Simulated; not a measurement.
**What DFT gives for FeClO**

```
Fe O Cl
1.0
     3.69028    0.02912    0.10090
     0.02563    3.22845   -0.00913
     0.20583   -0.02116    7.29545
Fe O Cl
2 2 2
Direct
  0.97820 0.48939 0.11858
  0.52432 0.99366 0.92929
  0.94111 0.93663 0.89410
  0.45927 0.53753 0.10073
  0.98539 0.00700 0.30021
  0.52014 0.48299 0.71128
```

Single point with PBE, spin-orbit coupling. Cutoff 420 eV, PAW datasets, 5×6×3 (shifted by 0, 0, 0.5 steps) k mesh, fermi-dirac filling (width 0.1 eV).

Magnetic state (reached from a saved solution, and it need not be the lowest): Fe1 along (-0.45, -0.31, -0.84), Fe2 along (0.18, 0.48, 0.86).

Metal or insulator?

It is a metal, with about 4.3 states/eV a cell as the mean within 0.25 eV of the Fermi level, mostly Fe d (71 %) and Cl p (16 %).

Give the spin moments.

Fe1 1.51, Fe2 2.06 μB of spin moment in Bader basins; net size 1.03 μB a cell.

Where is the largest force?

The largest is on O3: 7.17 eV/Å, components (7.04, -0.25, 1.34). It makes 161° with the line to a nearest neighbour, Fe2 at 1.55 Å, pointing away from it.

What is the formation energy?

-0.51 eV an atom against the elements' usual phases (free molecules for gases, crystals otherwise, with no correction for O₂ or N₂), so it is bound against them; other compounds may still compete. Relaxing would lower it.

Origin: a strained cell with displaced atoms, so it need not be a known compound. Caveats: semilocal functionals often miss the gap of such magnets; the k mesh is coarse if the cell is a metal; atoms or cell far from equilibrium; the SCF threshold is loose for a stress.

The run behind this (6 atoms in its input) took 5.7 min of wall time on 2 threads (processor not recorded). The program was a development build.
